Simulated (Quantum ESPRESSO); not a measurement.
# 2H-WSe2, 2 layers, AA' stacking against a metal electrode, stepped through the charge of the slab, part 2 of 3

What law, if any, do the results for 2H-WSe2, 2 layers, AA' stacking against a metal electrode follow against the charge of the slab?

Quantum ESPRESSO 7.5; plane-wave DFT, PBE, GBRV ultrasoft pseudopotentials.

So far. Step 2 (Variable-cell relaxation of the reference):  The last row is no step: it is a fresh SCF in the final cell with a new plane-wave basis, +2 meV from the row before.

## (3) SCF with pw.x, 0 ×10¹³ e/cm²

A run under open boundaries on these atoms gives the vacuum levels.

Level of this step: plane-wave DFT, PBE, GBRV ultrasoft pseudopotentials (Quantum ESPRESSO 7.5).

m2.esm.in

```
&control
  prefix = 'm2.esm'
  outdir = './out'
  pseudo_dir = './pseudo'
  calculation = 'scf'
  tprnfor = .true.
/
&system
  ibrav = 0
  nat = 6
  ntyp = 2
  ecutwfc = 40
  ecutrho = 200
  occupations = 'smearing'
  smearing = 'fd'
  degauss = 0.004
  assume_isolated = 'esm'
  esm_bc = 'bc3'
  tot_charge = 0.0
/
&electrons
  conv_thr = 1e-08
  mixing_beta = 0.4
  electron_maxstep = 120
  mixing_mode = 'plain'
/
ATOMIC_SPECIES
  Se  78.9710  se_pbe_v1.uspp.F.UPF
  W   183.8400  w_pbe_v1.2.uspp.F.UPF
CELL_PARAMETERS angstrom
  3.28473663400000 0.00000000000000 0.00000000000000
  -1.64236831700000 2.84466537000000 0.00000000000000
  0.00000000000000 0.00000000000000 26.68069586800000
ATOMIC_POSITIONS crystal
  Se  0.333333333300 0.666666666700 -0.109165067881
  W   0.000000000000 0.000000000000 -0.045981866581
  Se  0.333333333300 0.666666666700 0.017190080019
  Se  0.000000000000 0.000000000000 0.132731047219
  W   0.333333333300 0.666666666700 0.195902993819
  Se  0.000000000000 0.000000000000 0.259086195119
K_POINTS automatic
  24 24 1 0 0 0
```

Command:

```bash
$ OMP_NUM_THREADS=1 mpirun -n 4 pw.x -nk 4 -in m2.esm.in > m2.esm.out
```

The program printed:

```text
[banner, memory and clock lines left out]
Program PWSCF v.7.5 starts
[citation notice left out]

[...]
Message from routine setup:
[...]
bravais-lattice index     =            0
     lattice parameter (alat)  =       6.2073  a.u.
     unit-cell volume          =    1682.3854 (a.u.)^3
     number of atoms/cell      =            6
     number of atomic types    =            2
     number of electrons       =        52.00
     number of Kohn-Sham states=           31
     kinetic-energy cutoff     =      40.0000  Ry
     charge density cutoff     =     200.0000  Ry
     scf convergence threshold =      1.0E-08
     mixing beta               =       0.4000
     number of iterations used =            8  plain     mixing
     Exchange-correlation= SLA  PW   PBE  PBE
                           (   1   4   3   4   0   0   0)

     Effective Screening Medium Method
     Boundary Conditions: Vacuum-Slab-Metal
     total charge in unit cell        =   0.0000
     grid points for fit at edges     =        4

[...]
PseudoPot. # 1 for Se read from file:
     ./pseudo/se_pbe_v1.uspp.F.UPF
     Pseudo is Ultrasoft + core correction, Zval =  6.0
     Generated by new atomic code, or converted to UPF format
     Using radial grid of  877 points,  6 beta functions with:
                l(1) =   0
                l(2) =   0
                l(3) =   1
                l(4) =   1
                l(5) =   2
                l(6) =   2
     Q(r) pseudized with  8 coefficients,  rinner =    1.300   1.300   1.300
                                                       1.300   1.300

     PseudoPot. # 2 for W  read from file:
     ./pseudo/w_pbe_v1.2.uspp.F.UPF
     Pseudo is Ultrasoft + core correction, Zval = 14.0
     Generated by new atomic code, or converted to UPF format
     Using radial grid of  923 points,  8 beta functions with:
                l(1) =   0
                l(2) =   0
                l(3) =   0
                l(4) =   1
                l(5) =   1
                l(6) =   2
                l(7) =   2
                l(8) =   3
     Q(r) pseudized with  6 coefficients,  rinner =    1.350   1.350   1.350
                                                       1.350   1.350   1.350
                                                       1.350

     atomic species   valence    mass     pseudopotential
     Se                6.00    78.97100     Se( 1.00)
     W                14.00   183.84000     W ( 1.00)

      6 Sym. Ops. (no inversion) found

[...]
number of k points=    61  Fermi-Dirac smearing, width (Ry)=  0.0040
[...]
Dense  grid:    80027 G-vectors     FFT dimensions: (  27,  27, 240)

     Smooth grid:    57587 G-vectors     FFT dimensions: (  25,  25, 216)

     Initial potential from superposition of free atoms

     starting charge      51.7990, renormalised to      52.0000

     negative rho (up, down):  1.340E-01 0.000E+00
     Starting wfcs are   42 randomized atomic wfcs

     per-process dynamical memory:   124.1 Mb

     Self-consistent Calculation

     iteration #  1     ecut=    40.00 Ry     beta= 0.40
     Davidson diagonalization with overlap
     ethr =  1.00E-02,  avg # of iterations =  2.0

     Threshold (ethr) on eigenvalues was too large:
     Diagonalizing with lowered threshold

     Davidson diagonalization with overlap
     ethr =  8.16E-05,  avg # of iterations = 15.2

     negative rho (up, down):  1.359E-01 0.000E+00

     total energy              =    -492.90458156 Ry
     estimated scf accuracy    <       0.14944703 Ry

     iteration #  2     ecut=    40.00 Ry     beta= 0.40
[...]
negative rho (up, down):  1.380E-01 0.000E+00

[...]
total energy              =    -492.90417253 Ry
     estimated scf accuracy    <       0.03275944 Ry

     iteration #  3     ecut=    40.00 Ry     beta= 0.40
[...]
negative rho (up, down):  1.389E-01 0.000E+00

[...]
total energy              =    -492.91616689 Ry
     estimated scf accuracy    <       0.00806841 Ry

     iteration #  4     ecut=    40.00 Ry     beta= 0.40
[...]
c_bands:  1 eigenvalues not converged
     c_bands:  2 eigenvalues not converged
[...]
negative rho (up, down):  1.390E-01 0.000E+00

[...]
total energy              =    -492.92418095 Ry
     estimated scf accuracy    <       0.01289115 Ry

     iteration #  5     ecut=    40.00 Ry     beta= 0.40
[...]
negative rho (up, down):  1.400E-01 0.000E+00

[...]
total energy              =    -492.92331151 Ry
     estimated scf accuracy    <       0.00656429 Ry

     iteration #  6     ecut=    40.00 Ry     beta= 0.40
[...]
negative rho (up, down):  1.402E-01 0.000E+00

[...]
total energy              =    -492.91417610 Ry
     estimated scf accuracy    <       0.06644928 Ry

[...]
iteration # 26     ecut=    40.00 Ry     beta= 0.40
[...]
negative rho (up, down):  1.399E-01 0.000E+00

[...]
total energy              =    -492.92373063 Ry
     estimated scf accuracy    <       0.00000010 Ry

     iteration # 27     ecut=    40.00 Ry     beta= 0.40
[...]
c_bands:  1 eigenvalues not converged
[...]
negative rho (up, down):  1.399E-01 0.000E+00

[...]
total energy              =    -492.92373068 Ry
     estimated scf accuracy    <       0.00000007 Ry

     iteration # 28     ecut=    40.00 Ry     beta= 0.40
[...]
negative rho (up, down):  1.399E-01 0.000E+00

[...]
total energy              =    -492.92373067 Ry
     estimated scf accuracy    <       0.00000004 Ry

     iteration # 29     ecut=    40.00 Ry     beta= 0.40
[...]
negative rho (up, down):  1.399E-01 0.000E+00

[...]
End of self-consistent calculation

          k = 0.0000 0.0000 0.0000 (  7229 PWs)   bands (ev):

   -79.1150 -79.1149 -43.3571 -43.3568 -43.2208 -43.2208 -43.2205 -43.2205
   -19.9752 -19.8276 -18.7700 -18.5428 -11.6588 -11.0588  -7.9212  -7.3651
    -7.3651  -7.3550  -7.3550  -6.7205  -6.2455  -6.2455  -6.2143  -6.2143
    -5.6563  -4.9537  -2.1107  -2.1101  -2.0575  -2.0563  -1.9688

          k = 0.0000 0.0481 0.0000 (  7223 PWs)   bands (ev):

   -79.1148 -79.1147 -43.3562 -43.3560 -43.2247 -43.2246 -43.2216 -43.2215
   -19.9487 -19.8012 -18.7555 -18.5298 -11.6248 -11.0248  -7.9538  -7.4497
    -7.4379  -7.3396  -7.3286  -6.8352  -6.2934  -6.2613  -6.2270  -6.1896
    -5.6533  -4.9810  -2.1668  -2.1363  -2.0733  -2.0633  -2.0192

[...]
the Fermi energy is    -4.3239 ev

!    total energy              =    -492.92373068 Ry
     estimated scf accuracy    <          3.2E-09 Ry
     smearing contrib. (-TS)   =      -0.00000004 Ry
     internal energy E=F+TS    =    -492.92373064 Ry

     The total energy is F=E-TS. E is the sum of the following terms:
     one-electron contribution =  -36107.36102488 Ry
     hartree contribution      =   18044.83342696 Ry
     xc contribution           =    -201.48696278 Ry
     ewald contribution        =   17771.09083005 Ry

     convergence has been achieved in  29 iterations

     negative rho (up, down):  1.399E-01 0.000E+00

     Forces acting on atoms (cartesian axes, Ry/au):

     atom    1 type  1   force =     0.00000000    0.00000000   -0.00498823
     atom    2 type  2   force =     0.00000000   -0.00000000   -0.00247780
     atom    3 type  1   force =     0.00000000    0.00000000   -0.00000020
     atom    4 type  1   force =     0.00000000    0.00000000   -0.00000101
     atom    5 type  2   force =     0.00000000    0.00000000    0.00250993
     atom    6 type  1   force =     0.00000000    0.00000000    0.00498632

     Total force =     0.007886     Total SCF correction =     0.000210

[...]
```

Wall time 4.4 min (4 MPI ranks of Arm Neoverse V2, shared host); peak memory 0.84 GiB.

Numbers from this step:

| Quantity | Value |
| --- | --- |
| Fermi energy | -4.324 eV |
| vacuum line at the lower end of the cell, over the Fermi level | 4.324 eV |
| slope of the potential above | 2.17e-5 eV/Å |
| vacuum line at the upper end of the cell, over the Fermi level | 4.324 eV |

The potential energy, planar mean oscillates, so the rows of the table below give means over windows of 1 Å about each position, cut where the curve ends. Its maxima inside the range that stand out by 2 % of the span (Å: eV): -2.1: -6.10, -0.3: -6.12, 2.0: 3.28, 4.3: -6.12, 6.1: -6.10. Its minima: -2.9: -17.2, -1.2: -12.0, 0.4: -17.2, 3.6: -17.2, 5.2: -12.0, 6.9: -17.2.

Electrostatic potential energy of an electron; zero at the Fermi level. Potential energy, planar mean against z; means over each step:

```
z (Å)  potential energy, planar mean (eV)
  -13                                4.32
  -12                                4.32
  -11                                4.32
  -10                                4.32
   -9                                4.32
   -8                                4.32
   -7                                4.32
   -6                                4.31
   -5                                4.17
   -4                                1.28
   -3                               -13.4
   -2                               -8.27
   -1                               -10.4
    0                               -11.1
    1                               -7.00
    2                                2.78
    3                               -6.99
    4                               -11.1
    5                               -10.4
    6                               -8.24
    7                               -13.5
    8                                1.29
    9                                4.17
   10                                4.32
   11                                4.32
   12                                4.32
   13                                4.32
```

Inside the slab this potential holds the local part of the pseudopotentials, which can be repulsive at the nuclei; only its value in the vacuum has a meaning of its own.

## (4) Self-consistent run, 1 ×10¹³ e/cm²

m3.esm.in, as its differences from the input of step 3:

```diff
@@ -1,3 +1,3 @@
 &control
-  prefix = 'm2.esm'
+  prefix = 'm3.esm'
   outdir = './out'
@@ -18,3 +18,3 @@
   esm_bc = 'bc3'
-  tot_charge = 0.0
+  tot_charge = 0.00955
 /
@@ -25,2 +25,3 @@
   mixing_mode = 'plain'
+  startingpot = 'file'
 /
```

Command:

```bash
$ cp -r out/m2.esm.save out/m3.esm.save
$ OMP_NUM_THREADS=1 mpirun -n 4 pw.x -nk 4 -in m3.esm.in > m3.esm.out
```

The program printed:

```text
[banner, memory and clock lines left out]
Program PWSCF v.7.5 starts
[...]
Message from routine setup:
[...]
number of electrons       =        51.99
     number of Kohn-Sham states=           31
     kinetic-energy cutoff     =      40.0000  Ry
     charge density cutoff     =     200.0000  Ry
[...]
number of k points=    61  Fermi-Dirac smearing, width (Ry)=  0.0040
[...]
Dense  grid:    80027 G-vectors     FFT dimensions: (  27,  27, 240)
[...]
The initial density is read from file :
[...]
negative rho (up, down):  1.399E-01 0.000E+00
     Starting wfcs are   42 randomized atomic wfcs
[...]
negative rho (up, down):  1.400E-01 0.000E+00
[...]
estimated scf accuracy    <       0.01745242 Ry
[...]
negative rho (up, down):  1.400E-01 0.000E+00
[...]
estimated scf accuracy    <       0.38664028 Ry
[...]
negative rho (up, down):  1.400E-01 0.000E+00
[...]
estimated scf accuracy    <       0.00560880 Ry
[...]
negative rho (up, down):  1.400E-01 0.000E+00
[...]
estimated scf accuracy    <       0.00071803 Ry
[...]
negative rho (up, down):  1.400E-01 0.000E+00
[...]
estimated scf accuracy    <       0.00052046 Ry
[...]
negative rho (up, down):  1.400E-01 0.000E+00
[...]
estimated scf accuracy    <       0.00019900 Ry
[...]
negative rho (up, down):  1.400E-01 0.000E+00
[...]
estimated scf accuracy    <       0.00002380 Ry
[...]
negative rho (up, down):  1.400E-01 0.000E+00
[...]
estimated scf accuracy    <       0.00002616 Ry
[...]
negative rho (up, down):  1.399E-01 0.000E+00
[...]
estimated scf accuracy    <       0.00002450 Ry
[...]
negative rho (up, down):  1.399E-01 0.000E+00
[...]
estimated scf accuracy    <       0.00000723 Ry
[...]
negative rho (up, down):  1.399E-01 0.000E+00
[...]
estimated scf accuracy    <       0.00000848 Ry
[...]
negative rho (up, down):  1.399E-01 0.000E+00
[...]
estimated scf accuracy    <       0.00000606 Ry
[...]
negative rho (up, down):  1.399E-01 0.000E+00
[...]
estimated scf accuracy    <       0.00000513 Ry
[...]
negative rho (up, down):  1.399E-01 0.000E+00
[...]
estimated scf accuracy    <       0.00000201 Ry
[...]
negative rho (up, down):  1.399E-01 0.000E+00
[...]
estimated scf accuracy    <       0.00000177 Ry
[...]
negative rho (up, down):  1.399E-01 0.000E+00
[...]
estimated scf accuracy    <       0.00000238 Ry
[...]
negative rho (up, down):  1.399E-01 0.000E+00
[...]
estimated scf accuracy    <       0.00000061 Ry
[...]
negative rho (up, down):  1.399E-01 0.000E+00
[...]
estimated scf accuracy    <       0.00000007 Ry
[...]
negative rho (up, down):  1.399E-01 0.000E+00
[...]
estimated scf accuracy    <       0.00000010 Ry
[...]
negative rho (up, down):  1.399E-01 0.000E+00
[...]
estimated scf accuracy    <       0.00000004 Ry
[...]
negative rho (up, down):  1.399E-01 0.000E+00
[...]
the Fermi energy is    -5.9044 ev
!    total energy              =    -492.91997841 Ry
     estimated scf accuracy    <          3.8E-09 Ry
     smearing contrib. (-TS)   =      -0.00013800 Ry
     internal energy E=F+TS    =    -492.91984041 Ry
[...]
one-electron contribution =  -36103.48498120 Ry
     hartree contribution      =   18040.95581346 Ry
     xc contribution           =    -201.48150271 Ry
     ewald contribution        =   17771.09083005 Ry
     convergence has been achieved in  21 iterations
     negative rho (up, down):  1.399E-01 0.000E+00
[...]
Total force =     0.007734     Total SCF correction =     0.000350
[...]
```

Run time: 3.9 min. Hardware: 4 MPI ranks; peak memory 0.87 GiB; 15 min of CPU time.

Numbers from this step:

| Property | Result |
| --- | --- |
| Fermi energy | -5.904 eV |
| vacuum line at the lower end of the cell, over the Fermi level | 4.854 eV |
| slope of the potential above | 0.1845 eV/Å |
| vacuum line at the upper end of the cell, over the Fermi level | 5.904 eV |

Inside the slab this potential holds the local part of the pseudopotentials, which can be repulsive at the nuclei; only its value in the vacuum has a meaning of its own.

## (5) Ground state, -1.5 ×10¹³ e/cm²

m1.esm.in, as its differences from the input of step 4:

```diff
@@ -1,3 +1,3 @@
 &control
-  prefix = 'm3.esm'
+  prefix = 'm1.esm'
   outdir = './out'
@@ -18,3 +18,3 @@
   esm_bc = 'bc3'
-  tot_charge = 0.00955
+  tot_charge = -0.01432
 /
```

Command:

```bash
$ cp -r out/m2.esm.save out/m1.esm.save
$ OMP_NUM_THREADS=1 mpirun -n 4 pw.x -nk 4 -in m1.esm.in > m1.esm.out
```

The program printed:

```text
[banner, memory and clock lines left out]
Program PWSCF v.7.5 starts
[...]
Message from routine setup:
[...]
number of electrons       =        52.01
     number of Kohn-Sham states=           31
     kinetic-energy cutoff     =      40.0000  Ry
     charge density cutoff     =     200.0000  Ry
[...]
number of k points=    61  Fermi-Dirac smearing, width (Ry)=  0.0040
[...]
Dense  grid:    80027 G-vectors     FFT dimensions: (  27,  27, 240)
[...]
The initial density is read from file :
[...]
negative rho (up, down):  1.400E-01 0.000E+00
     Starting wfcs are   42 randomized atomic wfcs
[...]
negative rho (up, down):  1.400E-01 0.000E+00
[...]
estimated scf accuracy    <       0.04195585 Ry
[...]
negative rho (up, down):  1.400E-01 0.000E+00
[...]
estimated scf accuracy    <       8.40979268 Ry
[...]
negative rho (up, down):  1.400E-01 0.000E+00
[...]
estimated scf accuracy    <       0.10609561 Ry
[...]
negative rho (up, down):  1.400E-01 0.000E+00
[...]
estimated scf accuracy    <       0.00595924 Ry
[...]
negative rho (up, down):  1.400E-01 0.000E+00
[...]
estimated scf accuracy    <       0.00575344 Ry
[...]
negative rho (up, down):  1.400E-01 0.000E+00
[...]
estimated scf accuracy    <       0.00476474 Ry
[...]
negative rho (up, down):  1.399E-01 0.000E+00
[...]
estimated scf accuracy    <       0.00335433 Ry
[...]
negative rho (up, down):  1.399E-01 0.000E+00
[...]
estimated scf accuracy    <       0.00193116 Ry
[...]
negative rho (up, down):  1.399E-01 0.000E+00
[...]
estimated scf accuracy    <       0.00186414 Ry
[...]
negative rho (up, down):  1.399E-01 0.000E+00
[...]
estimated scf accuracy    <       0.00191843 Ry
[...]
negative rho (up, down):  1.399E-01 0.000E+00
[...]
estimated scf accuracy    <       0.00222688 Ry
[...]
negative rho (up, down):  1.399E-01 0.000E+00
[...]
estimated scf accuracy    <       0.00100526 Ry
[...]
negative rho (up, down):  1.399E-01 0.000E+00
[...]
estimated scf accuracy    <       0.00091042 Ry
[...]
negative rho (up, down):  1.399E-01 0.000E+00
[...]
estimated scf accuracy    <       0.00093661 Ry
[...]
negative rho (up, down):  1.399E-01 0.000E+00
[...]
estimated scf accuracy    <       0.00202258 Ry
[...]
negative rho (up, down):  1.400E-01 0.000E+00
[...]
estimated scf accuracy    <       0.00094870 Ry
[...]
negative rho (up, down):  1.399E-01 0.000E+00
[...]
estimated scf accuracy    <       0.00110784 Ry
[...]
negative rho (up, down):  1.399E-01 0.000E+00
[...]
estimated scf accuracy    <       0.00054791 Ry
[...]
negative rho (up, down):  1.399E-01 0.000E+00
[...]
estimated scf accuracy    <       0.00029644 Ry
[...]
negative rho (up, down):  1.399E-01 0.000E+00
[...]
estimated scf accuracy    <       0.00012388 Ry
[...]
negative rho (up, down):  1.399E-01 0.000E+00
[...]
estimated scf accuracy    <       0.00012933 Ry
[...]
negative rho (up, down):  1.399E-01 0.000E+00
[...]
estimated scf accuracy    <       0.00007497 Ry
[...]
negative rho (up, down):  1.399E-01 0.000E+00
[...]
estimated scf accuracy    <       0.00004598 Ry
[...]
negative rho (up, down):  1.399E-01 0.000E+00
[...]
estimated scf accuracy    <       0.00000151 Ry
[...]
negative rho (up, down):  1.399E-01 0.000E+00
[...]
estimated scf accuracy    <       0.00002365 Ry
[...]
negative rho (up, down):  1.399E-01 0.000E+00
[...]
estimated scf accuracy    <       0.00000636 Ry
[...]
negative rho (up, down):  1.399E-01 0.000E+00
[...]
estimated scf accuracy    <       0.00000436 Ry
[...]
negative rho (up, down):  1.399E-01 0.000E+00
[...]
estimated scf accuracy    <       0.00000108 Ry
[...]
negative rho (up, down):  1.399E-01 0.000E+00
[...]
estimated scf accuracy    <       0.00000164 Ry
[...]
negative rho (up, down):  1.399E-01 0.000E+00
[...]
estimated scf accuracy    <       0.00000090 Ry
[...]
negative rho (up, down):  1.399E-01 0.000E+00
[...]
estimated scf accuracy    <       0.00000088 Ry
[...]
negative rho (up, down):  1.399E-01 0.000E+00
[...]
estimated scf accuracy    <       0.00000078 Ry
[...]
negative rho (up, down):  1.399E-01 0.000E+00
[...]
estimated scf accuracy    <       0.00000006 Ry
[...]
negative rho (up, down):  1.399E-01 0.000E+00
[...]
estimated scf accuracy    <       0.00000002 Ry
[...]
negative rho (up, down):  1.399E-01 0.000E+00
[...]
the Fermi energy is    -2.2388 ev
!    total energy              =    -492.92694006 Ry
     estimated scf accuracy    <          4.7E-09 Ry
     smearing contrib. (-TS)   =      -0.00021521 Ry
     internal energy E=F+TS    =    -492.92672485 Ry
[...]
one-electron contribution =  -36113.11891207 Ry
     hartree contribution      =   18050.59594911 Ry
     xc contribution           =    -201.49459194 Ry
     ewald contribution        =   17771.09083005 Ry
     convergence has been achieved in  35 iterations
     negative rho (up, down):  1.399E-01 0.000E+00
[...]
Total force =     0.008238     Total SCF correction =     0.000407
[...]
```

Elapsed: 5.7 min, on 4 MPI ranks; peak memory 1.1 GiB.

This step gave:

- Fermi energy: -2.239 eV
- vacuum line at the lower end of the cell, over the Fermi level: 3.800 eV
- slope of the potential above: -0.2766 eV/Å
- vacuum line at the upper end of the cell, over the Fermi level: 2.239 eV

Inside the slab this potential holds the local part of the pseudopotentials, which can be repulsive at the nuclei; only its value in the vacuum has a meaning of its own.

[end of part 2 of 3]

[Logs are printed without paths, hosts, clocks, repeated set-up lines and the standing remarks that a program may print on its own settings, such as how far it seeks lower states.]

[Hosts, paths, dates, database ids (printed as entryN), source tags and the programs' standing remarks are cut or masked in the printed files.]

[Maps of the electrostatic potential energy from the unnamed code leave out the sawtooth potential of an applied field or a dipole correction, so their vacuum need not be flat; planar profiles and work functions include it.]
